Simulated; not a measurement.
Free-standing sheet of SnSe (a trial structure of the antiPbO type), relaxed with PBE+D3(BJ):

```yaml
crystal:
  lattice:
    - [5.47274, 0.00000, 0.00000]
    - [0.00000, 5.47274, 0.00000]
    - [0.00000, 0.00000, 30.00000]
  periodic: [true, true, false]
  atoms:
    - { symbol: Sn, position: [0.00000, 0.00000, 0.50000] }
    - { symbol: Sn, position: [0.50000, 0.50000, 0.50000] }
    - { symbol: Se, position: [0.00000, 0.50000, 0.53304] }
    - { symbol: Se, position: [0.50000, 0.00000, 0.46696] }
```

Level of theory: DFT PBE+D3(BJ), scalar-relativistic, plane waves, PAW. Plane waves to 420 eV, a k mesh through Γ of 8×8×1 on the computed 4-atom cell and Gaussian smearing (0.10 eV); no spin polarisation. The sheet is isolated along c (Coulomb cut-off).

For this level, the band gap on the sampled k points is none (metal) and the work function is 4.12 eV.

Problem. What does r2SCAN give at the same atoms (8×8×1 mesh, 500 eV)?

Solution. Band gap on the sampled k points none (metal or semimetal); work function 4.13 eV.

Problem. What does HSE06+D3(BJ) give at the same atoms (6×6×1 mesh, 420 eV)?

Solution. Band gap on the sampled k points none (metal or semimetal); work function 3.91 eV.

Cost: 3 runs of about 67 core-minutes in all, on AMD EPYC 9R45 (Zen 5) (shared hosts).